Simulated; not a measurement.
# Charge transition levels of B started on a Sn site in rutile SnO2

Supercell of 72 atoms (a = 9.538 Å, b = 9.538 Å, c = 9.636 Å, α = 90.00°, β = 90.00°, γ = 90.00°), the single k point (¼, ¼, ¼) without its symmetry partners, the program with PAW and plane waves, without spin–orbit coupling. Each charge state was relaxed with PBEsol; other functionals are single points on PBEsol atoms unless said otherwise; where several starts ran, each row takes the lowest. The valence top and gap of the host come from its small cell on a dense mesh, with the band extrema sought between the mesh points, lined up by the mean potential. Energies hold the monopole and alignment terms (assumed dielectric constant 12) and put the Fermi level at the host's valence top.

PBEsol (host gap 0.92 eV):

```
charge  energy less that of q = 0 (eV)  moment (μB)  nearest atoms to the placed atom or the middle of the vacant sites (Å)
    0*                           0.000          1.0                        O 1.39, O 1.42, O 1.42, Sn 2.56, O 2.77, Sn 2.84
    −1                           0.442  0 (no spin)                        O 1.39, O 1.42, O 1.42, Sn 2.57, O 2.77, Sn 2.84
```

Task: Where do the PBEsol transition levels lie? A level (q/q′) is [E(q′) − E(q)]/(q − q′).

Result: Among the charges computed, from the valence top: (0/−1) at 0.44 eV (with a starred state).

HSE06 (atoms relaxed with HSE06) (host gap 2.75 eV):

```
charge  energy less that of q = 0 (eV)  moment (μB)  nearest atoms to the placed atom or the middle of the vacant sites (Å)
     0                           0.000          1.0                        O 1.38, O 1.41, O 1.41, Sn 2.55, O 2.73, Sn 2.81
    −1                           1.357  0 (no spin)                        O 1.39, O 1.41, O 1.41, Sn 2.54, O 2.74, Sn 2.82
```

Task: Where do the HSE06 (atoms relaxed with HSE06) transition levels lie? A level (q/q′) is [E(q′) − E(q)]/(q − q′).

Result: Among the charges computed, from the valence top: (0/−1) at 1.36 eV.

HSE06 (host gap 2.75 eV):

```csv
charge,energy less that of q = 0 (eV),moment (μB),nearest atoms to the placed atom or the middle of the vacant sites (Å)
0,0.000,1.0,"O 1.39, O 1.42, O 1.42, Sn 2.56, O 2.76, Sn 2.84"
−1,1.114,0 (no spin),"O 1.39, O 1.42, O 1.42, Sn 2.57, O 2.77, Sn 2.84"
```

Task: Where do the HSE06 transition levels lie? A level (q/q′) is [E(q′) − E(q)]/(q − q′).

Result: Among the charges computed, from the valence top: (0/−1) at 1.11 eV.

Task: By HSE06 the formation energies against the elements at the valence top are 3.89 eV (q = 0), 5.01 eV (q = −1). Which of these states is stable with the Fermi level 1.38 eV above the valence top?

Result: E(q) + q·E_F gives 3.89 eV (q = 0), 3.63 eV (q = −1), so q = −1 (charges beyond the list could lie lower).

* the charge sits partly or wholly in a band of the host, so this cell can't place a level with this state, and a match or miss with it says little.

Semilocal functionals tend to spread a hole or an electron that a hybrid traps, and a hybrid on PBEsol atoms lacks the distortion that traps it.

The alignment term reaches 0.37 eV here, and the levels are uncertain by a good part of that.

By PBEsol the host's top filled band at this k point lies 0.17 eV below the valence top and its lowest empty band 1.13 eV above the conduction edge. A charge in those bands shifts the levels by as much, and the point-charge term doesn't apply to it.

Boron on the tin site acts as a deep acceptor: with atoms relaxed in HSE06, the (0/−1) level lies near mid-gap, too far from the valence band for useful p-type conduction. Trivalent boron supplies one electron fewer than tetravalent tin, leaving a hole in the neutral state. Boron is also far smaller than tin and forms three short B–O bonds of borate-like length, while the next listed oxygen is well out of bonding range. These bonds hardly change with charge, which suggests that the hole sits in O 2p states of oxygens that lost a tin neighbour without gaining boron.

Hybrid relaxation raises the level from 1.11 to 1.36 eV, so the preference for q = −1 at a Fermi level of 1.38 eV all but vanishes. The HSE06 gap is smaller than the measured one, probably because the exact-exchange fraction is too low for this oxide, so the distance to the conduction band is likely underestimated. Whether boron would rather sit interstitially, where it could act as a donor, remains open.

Wall time of the runs: PBEsol single point (6 runs, 2 to 72 atoms), 1.5 to 33 s each on 2 to 8 threads, plus one NVIDIA GB300 GPU for 2 of the runs; HSE06 relaxation (4 runs, 72 atoms), 17 s to 3.5 min each on one NVIDIA GB200 or GB300 GPU, with 8 threads; PBEsol relaxation (2 runs, 72 atoms), 22 s to 2.9 min each on 7 to 8 threads, plus one NVIDIA GB300 GPU for one of the runs; HSE06 single point (8 runs, 2 to 72 atoms), 3.9 s to 14 min each on 2 to 8 threads, plus one NVIDIA GB300 GPU for 3 of the runs. They ran on 2 to 8 threads of Arm Neoverse V2 (where recorded), plus one NVIDIA GB200 or GB300 GPU for 10 of the runs. The times give a sense of scale, and aren't a controlled comparison. Some machines were shared, and the program was a development build.
